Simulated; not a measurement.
Al started on a Hf site next to H started midway between two neighbours in monoclinic HfO2, 97 atoms, charge 0 (first site at 0.639, 0.521, 0.604 in fractions of the cell)

All numbers come from an electronic-structure code (PAW, plane waves, no spin–orbit coupling) at the single k point (¼, ¼, ¼) without its symmetry partners. The atoms were relaxed with PBEsol in a fixed cell; other functionals are single points on those atoms unless said otherwise. The valence top and gap of the host come from its small cell on a dense mesh, with the band extrema sought between the mesh points, lined up by the mean potential, PBEsol gap 3.97 eV, HSE06 gap 5.67 eV.

Relaxed structure:

```
CELL_PARAMETERS angstrom
10.19203 0.00000 -0.02812
0.00000 10.35305 0.00000
-1.73065 0.00000 10.39827
ATOMIC_POSITIONS crystal
Hf 0.13922 0.02209 0.10276
Hf 0.13546 0.02393 0.60361
Hf 0.13786 0.52206 0.10352
Hf 0.13899 0.52235 0.60354
Hf 0.64081 0.02254 0.10361
Hf 0.64032 0.02241 0.60363
Hf 0.63820 0.52154 0.10570
Hf 0.36084 0.27082 0.14492
Hf 0.36325 0.27381 0.64428
Hf 0.36317 0.77209 0.14497
Hf 0.35821 0.77566 0.64344
Hf 0.86276 0.27332 0.14375
Hf 0.85879 0.27655 0.64520
Hf 0.86208 0.77333 0.14795
Hf 0.85870 0.76676 0.64775
Hf 0.36189 0.47823 0.39433
Hf 0.36045 0.47910 0.89741
Hf 0.36167 0.97859 0.39470
Hf 0.36441 0.97933 0.89379
Hf 0.86168 0.47926 0.39659
Hf 0.85955 0.48377 0.89158
Hf 0.86154 0.97790 0.39673
Hf 0.86252 0.98035 0.89452
Hf 0.13865 0.22904 0.35345
Hf 0.13742 0.23000 0.85249
Hf 0.13952 0.72885 0.35326
Hf 0.13875 0.72996 0.85353
Hf 0.63833 0.22689 0.35192
Hf 0.63880 0.23221 0.85176
Hf 0.63774 0.72530 0.35835
Hf 0.64421 0.72817 0.85925
Al 0.63517 0.49960 0.57346
O 0.03619 0.16888 0.17039
O 0.03378 0.17006 0.67070
O 0.03540 0.66863 0.17149
O 0.03682 0.66835 0.67101
O 0.53483 0.16706 0.16962
O 0.53525 0.16780 0.66925
O 0.53589 0.66747 0.17246
O 0.53746 0.64587 0.67023
O 0.46460 0.41732 0.07849
O 0.47016 0.41955 0.57848
O 0.46752 0.91694 0.07584
O 0.46903 0.91232 0.57623
O 0.96411 0.42008 0.07749
O 0.96649 0.41729 0.57668
O 0.96535 0.91875 0.07805
O 0.96426 0.91771 0.57898
O 0.46383 0.32979 0.32825
O 0.46506 0.33497 0.82689
O 0.46464 0.83079 0.32873
O 0.46798 0.83306 0.82224
O 0.96526 0.33318 0.32812
O 0.96238 0.33439 0.82751
O 0.96680 0.83363 0.32896
O 0.96952 0.83805 0.82742
O 0.03506 0.08286 0.42053
O 0.03516 0.08473 0.92112
O 0.03518 0.58372 0.42132
O 0.03774 0.58309 0.92076
O 0.53605 0.08023 0.41985
O 0.53702 0.08506 0.91947
O 0.53767 0.57548 0.42011
O 0.53476 0.58362 0.92144
O 0.22344 0.37892 0.23892
O 0.22396 0.38056 0.73941
O 0.22468 0.87927 0.23865
O 0.22572 0.87996 0.73750
O 0.72446 0.37918 0.23821
O 0.72281 0.39633 0.72810
O 0.72398 0.87970 0.24075
O 0.72261 0.88168 0.73981
O 0.27718 0.12923 0.00854
O 0.27706 0.12928 0.50941
O 0.27735 0.62987 0.01006
O 0.27765 0.63005 0.50968
O 0.77697 0.13078 0.00893
O 0.77616 0.12948 0.50929
O 0.77491 0.62937 0.01698
O 0.76882 0.61821 0.52114
O 0.27649 0.12067 0.25915
O 0.27609 0.12225 0.75933
O 0.27691 0.62105 0.25964
O 0.27999 0.62206 0.75901
O 0.77712 0.12129 0.25910
O 0.77638 0.12547 0.75921
O 0.77710 0.62277 0.26571
O 0.78956 0.63928 0.77786
O 0.22600 0.37184 0.48978
O 0.22298 0.37127 0.98953
O 0.22433 0.87204 0.48955
O 0.22591 0.87237 0.98819
O 0.71983 0.37030 0.48655
O 0.72355 0.37307 0.98603
O 0.72524 0.86715 0.49069
O 0.72575 0.87188 0.99039
H 0.48724 0.56781 0.68825
```

Chemical potentials μ are those of reference phases of the elements at zero temperature by the same functional (the usual solids, diamond for C, grey Sn, and the molecules H2, N2, O2, F2, Cl2, Br2 and S8).

| functional | E(defect) − E(host) − Σ nμ + q·E_VBM (eV) | monopole (eV) | alignment (eV) | formation energy at E_F = VBM (eV) | moment (μB) | wall time, shared host |
| --- | --- | --- | --- | --- | --- | --- |
| PBEsol | 2.71 | 0.00 | 0.00 | 2.71 | 0 (no spin) | 40 s on NVIDIA GB300 (relaxation) |
| HSE06 | 3.01 | 0.00 | 0.00 | 3.01 | 0 (no spin) | 79 s on NVIDIA GB300 |

HSE06 one-electron levels near the gap (the ten most localised at most), from the host's valence top:

```
level (eV)  spin  filling  atoms sharing it  element of the atom with most weight
     -0.28  both     2.00              12.6                                     O
     -0.17  both     2.00              24.4                                     O
     -0.08  both     2.00              22.1                                     O
      5.88  both     0.00              60.7                                spread
      5.93  both     0.00              57.5                                spread
```

All elements are taken at their own reference at once; growth conditions shift these energies, within the limits that competing phases set.

One k point and a cell of this size can leave errors of several tenths of an eV in such numbers.
